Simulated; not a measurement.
SrHfN2 as one 4-atom ordering (P3m1) on the wurtzite lattice was relaxed with 5 functionals, cell and atoms free, the symmetry of the start kept (meshes: PBE 12×12×4, r2SCAN 12×12×4, PBEsol 12×12×4, LDA 12×12×4, HSE06 6×6×4). These are computed values for a spin-unpolarised cell that may be hypothetical; none is a measurement.

The PBEsol result:
```cif
data_structure
_symmetry_space_group_name_H-M 'P3m1'
_symmetry_Int_Tables_number 156
_cell_length_a 3.6604
_cell_length_b 3.6604
_cell_length_c 6.1572
_cell_angle_alpha 90.000
_cell_angle_beta 90.000
_cell_angle_gamma 120.000
_cell_volume 71.44
loop_
_atom_site_label
_atom_site_type_symbol
_atom_site_symmetry_multiplicity
_atom_site_Wyckoff_symbol
_atom_site_fract_x
_atom_site_fract_y
_atom_site_fract_z
_atom_site_occupancy
Sr1 Sr 1 b 0.33333 0.66667 0.98764 1
Hf1 Hf 1 c 0.66667 0.33333 0.51145 1
N1 N 1 b 0.33333 0.66667 0.42948 1
N2 N 1 c 0.66667 0.33333 0.82143 1
```

Space group P3m1 (No. 156), trigonal; a = 3.660 Å, c = 6.157 Å in the conventional setting, 17.86 Å³ an atom. Sr has 4 N at 2.35–2.72 Å; Hf has 4 N at 1.91–2.17 Å; N has 3 Hf at 2.17 Å and 1 Sr at 2.72 Å; N has 1 Hf at 1.91 Å and 3 Sr at 2.35 Å.

Task: How does the cell change with r2SCAN?

Result: a = 3.683 Å, c = 6.212 Å; the volume differs by +2.1 % from PBEsol's. Around Sr lie 4 N at 2.37–2.74 Å; around Hf lie 4 N at 1.91–2.19 Å; around N lie 3 Hf at 2.19 Å and 1 Sr at 2.74 Å (further sites aren't listed).

Task: What lattice does LDA give?

Result: a = 3.627 Å, c = 6.095 Å; the volume differs by -2.8 % from PBEsol's. Sr is surrounded by 4 N at 2.33–2.68 Å; Hf is surrounded by 4 N at 1.90–2.15 Å; N is surrounded by 3 Hf at 2.15 Å and 1 Sr at 2.68 Å (further sites aren't listed).

Task: Held at the r2SCAN cell, what mean stress do LDA and PBE find, and does its sign point to their own minimum?

Result: Yes. LDA -5.01 GPa, and its relaxed volume is -4.9 % from r2SCAN's; PBE +1.77 GPa, and its relaxed volume is +1.5 % from r2SCAN's. Compression counts positive, so a positive stress asks for a larger cell.

Wall-clock times with 4 atoms in the input: LDA single point, 10 s; PBE band structure, 16 s; PBEsol relaxation, 52 s; LDA relaxation, 59 s; PBE relaxation, 94 s; r2SCAN relaxation, 1.9 min; HSE06 relaxation, 5.4 min. They ran on 2 threads of Arm Neoverse V1. Launch command: `dft run input.yaml --threads 2 --pin off --max-ram 2211MiB --backend cpu --events-out ev --progress --plain --runs-dir out`. This isn't a like-for-like benchmark. The hosts were shared, and the program was a development build.
